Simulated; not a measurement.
These are results of DFT PBE, scalar-relativistic, plane waves, PAW, and for the lanthanide a 4f-in-core norm-conserving potential, not measurements. All cells share a 690 eV cutoff and Γ-centred k meshes spaced at most about 0.3 Å⁻¹ (about 0.25 or finer for metals, 2π included). No spin polarisation.

Temperature and zero-point effects are left out.

Task: Order these relaxed structures of TmB3Au by energy, lowest first, with the energy over the lowest of them.
1.

```xyz
5
Lattice="2.6584 1.5348 2.7127 -2.6584 1.5348 2.7127 0.0000 -3.0696 2.7127" Properties=species:S:1:pos:R:3 pbc="T T T"
Tm    0.0000    0.0000    0.2277
B     0.8272    0.4776    5.6065
B     0.0000   -0.9552    5.6065
B    -0.8272    0.4776    5.6065
Au    0.0000    0.0000    3.2782
```

2.

```xyz
10
Lattice="1.5908 -7.7379 0.0000 1.5908 7.7379 0.0000 0.0000 0.0000 5.1832" Properties=species:S:1:pos:R:3 pbc="T T T"
Tm    1.5908    5.7842    1.2958
Tm    1.5908   -5.7842    3.8874
B     1.5908    5.3834    3.8874
B     1.5908   -3.9023    2.1577
B     1.5908   -3.9023    0.4339
B     1.5908    3.9023    4.7493
B     1.5908    3.9023    3.0255
B     1.5908   -5.3834    1.2958
Au    1.5908   -0.8096    3.8874
Au    1.5908    0.8096    1.2958
```

Result: 2 (0 meV/atom), 1 (79 meV/atom). Forms: cell 2 Cmcm; cell 1 R3m. Counting B atoms around Au and Tm (those within 1.25 times the shortest such distance or 1.15 times the sum of covalent radii, 1.27 where that leaves under three; a plus sign parts nearer from farther groups): cell 2 has Tm 8, Au 2; cell 1 has Tm 9, Au 3+3. Cell 2 holds B–B nets (shortest 1.71 Å); cell 1 holds B–B units of three or more atoms (shortest 1.65 Å). Both come from invented guesses.

Spin–orbit coupling, which can matter for Au, is left out. Cells relaxed within their symmetry can be saddle points. Some candidate types were left out of the draw beforehand, so a known form may be missing.

The lanthanide is trivalent by construction, without f bands, f moments or other valences.
